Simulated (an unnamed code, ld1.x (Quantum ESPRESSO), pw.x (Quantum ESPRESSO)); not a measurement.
# Zr: does the PAW potential hold in the solid?

```json
{
 "Element": "Zr",
 "Generator": "ld1.x (Quantum ESPRESSO) 7.5",
 "Type": "PAW",
 "Functional": "LDA (PW92)",
 "Relativity": "scalar-relativistic",
 "Frozen core": "[Kr]",
 "Valence charge": "4",
 "Reference configuration": "4d2 5s2 5p0",
 "Partial waves": "5s (bound): rcut 2.85, rcutus 3.15 bohr; 5s channel at 4.9 Ry: rcut 2.85, rcutus 3.15 bohr; 5p (bound, empty): rcut 3.10, rcutus 3.60 bohr; 5p channel at 3.05 Ry: rcut 3.10, rcutus 3.60 bohr; 4d (bound): rcut 2.40, rcutus 2.85 bohr; 4d channel at 0.8 Ry: rcut 2.40, rcutus 2.85 bohr",
 "Local potential": "all-electron potential smoothed inside 2.50 bohr (lloc = -1)",
 "Core correction": "Bessel-smoothed model core inside 2.40 bohr",
 "Augmentation charge": "GAUSS, radius 1.80 bohr"
}
```

Atomic tests: cutoffs needed: 10 Ry and 15 Ry (the cutoffs (Ry, on a coarse ladder) from which the occupation-weighted sum of valence levels, in a spherical-Bessel basis at the reference potential, stays within 10 and 1 mRy of its value at 400 Ry); ghost test: ghost state, extra bound levels that the all-electron valence spectrum of the same l lacks: s at -288.3 eV; a true bound ghost makes a file unfit for plane-wave use (spherical-Bessel basis up to 400 Ry, 20 bohr box); configuration tests: test run stopped at test 4 of 9 (negative rho).

Crystal test: diamond Zr in pw.x 7.5, no spin, 8³ k-points, Fermi–Dirac smearing 0.01 Ry, cutoffs 40/320 Ry. The lattice is a test structure that the element need not adopt, and mesh and smearing are coarse.

pw.x input:

```
&control
  calculation='scf', prefix='x', pseudo_dir='./', outdir='./tmp', tstress=.true., disk_io='none'
/
&system
  ibrav=0, nat=2, ntyp=1, ecutwfc=40, ecutrho=320, nbnd=11,
  occupations='smearing', smearing='fd', degauss=0.01
/
&electrons
  conv_thr=1e-09, mixing_beta=0.4, electron_maxstep=70
/
ATOMIC_SPECIES
Zr 1.0 Zr.UPF
CELL_PARAMETERS angstrom
  0.00000000 3.03148326 3.03148326
  3.03148326 0.00000000 3.03148326
  3.03148326 3.03148326 0.00000000
ATOMIC_POSITIONS crystal
Zr 0.0000 0.0000 0.0000
Zr 0.2500 0.2500 0.2500
K_POINTS automatic
8 8 8 0 0 0
```

```bash
pw.x < Zr.scf.in > Zr.scf.out
```

Task: How does the run end?

Result: Failed: no self-consistency to 1e-9 Ry within 70 iterations. The largest radius (3.60 bohr) exceeds half the bond length (2.48 bohr), so the spheres overlap, which is one possible source of error among others. Note: ghost state, extra bound levels that the all-electron valence spectrum of the same l lacks: s at -288.3 eV. A true bound ghost makes a file unfit for plane-wave use. Atomic configuration tests: test run stopped at test 4 of 9 (negative rho). The log shows:

```
     iteration #  1     ecut=    40.00 Ry     beta= 0.40
     total energy              =    -446.00578415 Ry
     estimated scf accuracy    <       0.11176467 Ry
     iteration #  2     ecut=    40.00 Ry     beta= 0.40
     total energy              =    -446.05924229 Ry
     estimated scf accuracy    <       0.01856593 Ry
     iteration #  3     ecut=    40.00 Ry     beta= 0.40
     total energy              =    -446.07063668 Ry
     estimated scf accuracy    <       0.00503713 Ry
     iteration #  4     ecut=    40.00 Ry     beta= 0.40
     total energy              =    -451.39563592 Ry
     estimated scf accuracy    <      14.15186685 Ry
     [... 62 iterations left out ...]
     iteration # 67     ecut=    40.00 Ry     beta= 0.40
     c_bands:  1 eigenvalues not converged
     c_bands:  1 eigenvalues not converged
     c_bands:  5 eigenvalues not converged
     c_bands:  1 eigenvalues not converged
     [... 4 repeated lines left out ...]
     negative rho (up, down):  1.875E-02 0.000E+00
     total energy              =    -563.03882637 Ry
     estimated scf accuracy    <    3228.74204881 Ry
     iteration # 68     ecut=    40.00 Ry     beta= 0.40
     negative rho (up, down):  9.085E-03 0.000E+00
     total energy              =    -308.03350947 Ry
     estimated scf accuracy    <    3210.54568586 Ry
     iteration # 69     ecut=    40.00 Ry     beta= 0.40
     [... 13 repeated lines left out ...]
     negative rho (up, down):  7.463E-05 0.000E+00
     total energy              =    -446.00084938 Ry
     estimated scf accuracy    <       0.06378167 Ry
     iteration # 70     ecut=    40.00 Ry     beta= 0.40
     [... 2 repeated lines left out ...]
     negative rho (up, down):  2.169E-02 0.000E+00
     total energy              =    -463.04604560 Ry
     estimated scf accuracy    <    2503.18998361 Ry
     convergence NOT achieved after  70 iterations: stopping
     Message from routine punch:
     Nothing written, as per user request (disk_io='none')
```
